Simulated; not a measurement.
**¹⁷O NMR of the central transition in AlH3O3**

Cell: a COD entry (perhaps calculated rather than measured), ions relaxed with PBE at fixed cell.

Space group P2_12_12_1 (No. 19); a = 5.0635, b = 5.1397, c = 7.2556 Å.

```csv
site,Wyckoff,site symmetry,x,y,z
Al,4a,1,0.7518,0.4997,0.0004
H5,4a,1,0.4649,0.7975,0.2533
H9,4a,1,0.2860,0.5417,0.5203
H13,4a,1,0.9196,0.8310,0.2014
O17,4a,1,0.3674,0.9631,0.2501
O21,4a,1,0.9154,0.8217,0.4409
O25,4a,1,0.9264,0.8193,0.0641
```

One atom of each set is listed.

Method: Kohn–Sham DFT, r2SCAN, plane waves and PAW, scalar-relativistic, 500 eV cutoff, Γ-centred 5×5×4 k-points, Fermi–Dirac smearing 0.02 eV.

¹⁷O has I = 5/2 and Q = -25.58 mb (Pyykkö 2018); at 11.7 T its Larmor frequency is ν₀ = 67.6 MHz. Only the quadrupole interaction is simulated: positions count from each site's isotropic chemical shift, and shift anisotropy, dipolar and J coupling are left out.

Problem. What does the ¹⁷O spectrum (static powder) show for each site?

Solution. 

| site | first shell | C_Q (MHz) | η | P_Q (MHz) | δ_QIS (ppm) | breadth (kHz) |
| --- | --- | --- | --- | --- | --- | --- |
| O17 | 1 H at 0.98 Å, 2 Al at 1.92 Å; also 1 H at 1.92 Å | -6.65 | 0.80 | 7.32 | -70.5 | 35.4 |
| O21 | 1 H at 1.00 Å, 2 Al at 1.91–1.96 Å; also 1 H at 1.74 Å | -5.28 | 0.79 | 5.80 | -44.3 | 22.2 |
| O25 | 1 H at 1.00 Å, 2 Al at 1.92–1.95 Å; also 1 H at 1.68 Å | -5.70 | 0.81 | 6.30 | -52.1 | 26.2 |

δ_QIS = −(ν_Q²/30ν₀²)[I(I+1) − 3/4](1 + η²/3) × 10⁶ ppm with ν_Q = 3|C_Q|/[2I(2I−1)]; it falls as 1/B₀² in ppm, and the breadth as 1/B₀ in kHz.

The largest force is 0.4 eV/Å, so the atoms aren't at the calculated equilibrium and relaxing them would move these values.

The run behind this (28 atoms in its input) needed 98 s (wall time) on one thread of Arm Neoverse V2. The command was `dft run input.yaml --threads 1 --pin off --max-ram 3072MiB --backend cpu --events-out ev --progress --plain --runs-dir out`. The host was shared, and the program was a development build.
